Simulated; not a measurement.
## Zn started on a Si site in α-quartz SiO2, 72 atoms, charge −1

All numbers come from an electronic-structure code (PAW, plane waves, no spin–orbit coupling) at the single k point (¼, ¼, ¼) without its symmetry partners. The atoms were relaxed with PBEsol in a fixed cell; other functionals are single points on those atoms unless said otherwise. The valence top and gap of the host come from its small cell on a dense mesh, with the band extrema sought between the mesh points, lined up by the mean potential, PBEsol gap 5.72 eV, HSE06 gap 7.67 eV. The charge correction uses an assumed dielectric constant of 4.5.

Cell: a = 9.902 Å, b = 9.902 Å, c = 10.886 Å, α = 90.00°, β = 90.00°, γ = 120.00°.

Nearest atoms after relaxation, from the placed atom (for vacancies from the middle of the vacant sites): O at 1.85 Å, O at 1.85 Å, O at 1.87 Å, O at 1.87 Å, Si at 3.11 Å, Si at 3.11 Å, Si at 3.16 Å, Si at 3.16 Å.

Chemical potentials μ are those of reference phases of the elements at zero temperature by the same functional (the usual solids, diamond for C, grey Sn, and the molecules H2, N2, O2, F2, Cl2, Br2 and S8).

```
functional  E(defect) − E(host) − Σ nμ + q·E_VBM (eV)  monopole (eV)  alignment (eV)  formation energy at E_F = VBM (eV)  moment (μB)                            wall time, shared host
    PBEsol                                       9.97           0.47           -0.04                               10.40          1.0  2.4 min on 7 threads of Neoverse-V2 (relaxation)
     HSE06                                      11.93           0.47           -0.04                               12.36          1.0                11 min on 7 threads of Neoverse-V2
```

HSE06 one-electron levels near the gap (the ten most localised at most), from the host's valence top, not corrected for the charge's images:

```tsv
level (eV)	spin	filling	atoms sharing it	element of the atom with most weight
0.26	down	1.00	6.1	O
0.40	up	1.00	7.9	O
0.42	down	1.00	7.8	O
0.44	up	1.00	6.5	O
0.59	up	1.00	5.6	O
0.62	down	1.00	6.2	O
0.70	down	1.00	7.4	O
0.72	down	1.00	4.7	O
0.93	down	1.00	6.1	O
2.20	down	0.00	6.5	O
```

PBEsol tends to spread a hole over several anions where a hybrid would trap it on one, and single points on PBEsol atoms lack that distortion.

All elements are taken at their own reference at once; growth conditions shift these energies, within the limits that competing phases set.

One k point and a cell of this size can leave errors of several tenths of an eV in such numbers.
